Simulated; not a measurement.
## Defects and dopants in EuCo2As2

Calculated with a plane-wave PAW code (scalar-relativistic, PAW set soft_2), not measured. The host crystal, relaxed (Kohn–Sham gap 0.00 eV):

Space group I4/mmm (No. 139). a = 3.958 Å, b = 3.958 Å, c = 10.212 Å, α = 90.00°, β = 90.00°, γ = 90.00°
```
atom  site  symmetry       x       y       z
  Eu    2a     4/mmm  0.0000  0.0000  0.0000
  Co    4d      -4m2  0.0000  0.5000  0.2500
  As    4e       4mm  0.0000  0.0000  0.3653
```

Atoms are relaxed in small periodic supercells at the host's cell. Formation energies are those of the neutral defect, with atoms from and to the elements' standard states and no corrections; they are left out where an element with a U changes, an open 4f shell is known to end too high at times, atoms moved far or the cell holds a carrier in a band. Distances are those to the atoms of the nearest element, out to 1.25 times the shortest (mean and range); atoms of other elements can lie among them. They are left out where the atom moved off its site or the cell is too small to hold the shell. Moments under 0.05 μB aren't shown.

```
          defect  method  host atoms  formation energy (eV)  nearest element, host → defect (Å)
Lu on an As site  PBEsol          20                   2.33                   4 Co: 2.30 → 2.48
 Pb on a Co site  PBEsol          20                   4.03                   4 As: 2.30 → 2.64
      As vacancy  PBEsol          20                   3.25                   4 Co: 2.30 → 2.29
```

Among the PBEsol rows the formation energy rises in the order Lu on an As site (2.33), As vacancy (3.25), Pb on a Co site (4.03).

Caveats: 4f shell without a U, which puts 4f levels too near the Fermi level; one start alone; open f or d shells may hold a state above the lowest; small cells.

Wall-clock times, where recorded: PBEsol single point (3 runs, 20 atoms), 9.1 to 18 s each; PBEsol cell relaxation (6 runs, 5 atoms), 28 to 72 s each; PBEsol relaxation (3 runs, 19 to 20 atoms), 5.3 to 16 min each. They ran on 8 threads of Arm Neoverse V1 or Intel Xeon 6975P-C (Granite Rapids). Launch command: `dft run input.yaml --threads 8 --pin off --max-ram 14336MiB --backend cpu --events-out ev --progress --plain --runs-dir out`. Each time covers all that its run computed. The machines were shared, and the program was a development build.
